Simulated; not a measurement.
The elements of this relaxed trial crystal are hidden behind letters.

```
lattice vectors (Å)
   3.8178    0.0000    0.0000
  -1.9089    3.3063    0.0000
   0.0000    0.0000    4.1458
fractional positions
X 0.3333 0.6667 0.0000
Z 0.6667 0.3333 0.0000
Q 0.0000 0.0000 0.5000
```

All numbers below come from an electronic-structure code, DFT PBE, scalar-relativistic, plane waves, PAW. Settings of the last relaxation (3-atom cell): 420 eV, 6×6×6 k points, Gaussian smearing of 0.02 eV, no spin polarisation.

* Space group: P-6m2 (No. 187)
* Conventional cell: a = 3.818 Å, c = 4.146 Å
* Volume per atom: 17.44 Å³
* Density: 2.43 g/cm³
* Formation energy: −1.449 eV/atom
* Gap on the 6×6×6 mesh of the 3-atom cell: 3.56 eV

Energies are uncorrected and count from the elements' standard states at the same level.

Task: X is an s-block element of period 4, Z is an s-block element of period 1 and Q is a p-block element of period 3. Which elements are they?

Result: X = Ca, Z = H, Q = Cl, so the formula is CaHCl. Density times volume gives a mean mass of 2.43 × 17.44/1.6605 = 25.5 u per atom, and this set has 25.5 u. Among the elements that the hints allow, noble gases aside, only these give it. Ca has 3 H at 2.20 Å and 6 Cl at 3.03 Å; H is surrounded by 3 Ca at 2.20 Å and 6 Cl at 3.03 Å; around Cl lie 6 Ca at 3.03 Å and 6 H at 3.03 Å.

Kohn–Sham gaps at this level usually fall short of measured ones. Symmetry constrained the relaxation, so the result can be a saddle point. Another cell of the same search, in P4/nmm, lies 78 meV/atom lower, so this cell isn't the stable form at this level.

Timing: 3 of the runs behind this (PBE cell relaxation; inputs of 3 to 6 atoms) took 7.3 to 38 s of wall time each, on one thread of Arm Neoverse V2. Launch command: `dft run input.yaml --threads 1 --pin off --max-ram 2560MiB --backend cpu --events-out ev --progress --plain --runs-dir out`. The hosts were shared with other jobs. The program was a development build.
